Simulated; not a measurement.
This BaH2 structure is the end of a relaxation. The cell was found from a structure generator's guess, not taken from experiment.

Theory: DFT PBE, scalar-relativistic, plane waves, PAW. Cutoff 420 eV, Γ-centred mesh, Gaussian smearing, no spin polarisation.

```
Ba H
1.0
     4.19898    0.00000    0.00000
    -2.09949    3.63642    0.00000
     0.00000    0.00000    3.96738
Ba H
1 2
Direct
  0.33333 0.66667 0.50000
  0.66667 0.33333 0.00000
  0.00000 0.00000 0.50000
```

The zero of energy is the elements' standard structures at the same level (H₂ as a molecule); no fitted shifts are applied.

Task: What space group does it have?

Result: P-6m2 (No. 187). Conventional cell: a = 4.199 Å, c = 3.967 Å. Ba has 3 H at 2.42 Å and 6 H at 3.13 Å; around H on its first site lie 6 Ba at 3.13 Å and 6 H at 3.13 Å; around H on its second site lie 3 Ba at 2.42 Å and 6 H at 3.13 Å.

Task: How far does it lie from the elements in energy?

Result: −0.332 eV/atom. Whether it is stable depends on the other phases of the system, which aren't compared here.

Task: Is it a metal?

Result: No, the gap on the 6×6×8 mesh is 2.42 eV.

The last run used a 6×6×8 mesh (in the run's order of axes) for its 3-atom cell and Gaussian smearing of 0.02 eV. Kohn–Sham gaps at this level usually fall short of measured ones. With hydrogen, zero-point motion can shift formation energies by some tens of meV/atom. A later test with randomly moved atoms led to a structure 11 meV/atom lower, so this end is a saddle point or a shallow minimum.

Wall time of the runs with 3 atoms in the input, where recorded: PBE single point, 1.4 s; PBE cell relaxation (2 runs), 9.6 to 36 s each. They ran on one thread of Arm Neoverse V2. Launch command: `dft run input.yaml --threads 1 --pin off --max-ram 2048MiB --backend cpu --events-out ev --progress --plain --runs-dir out`. This isn't a like-for-like benchmark. The hosts were shared, so the times are rough. The program was a development build.
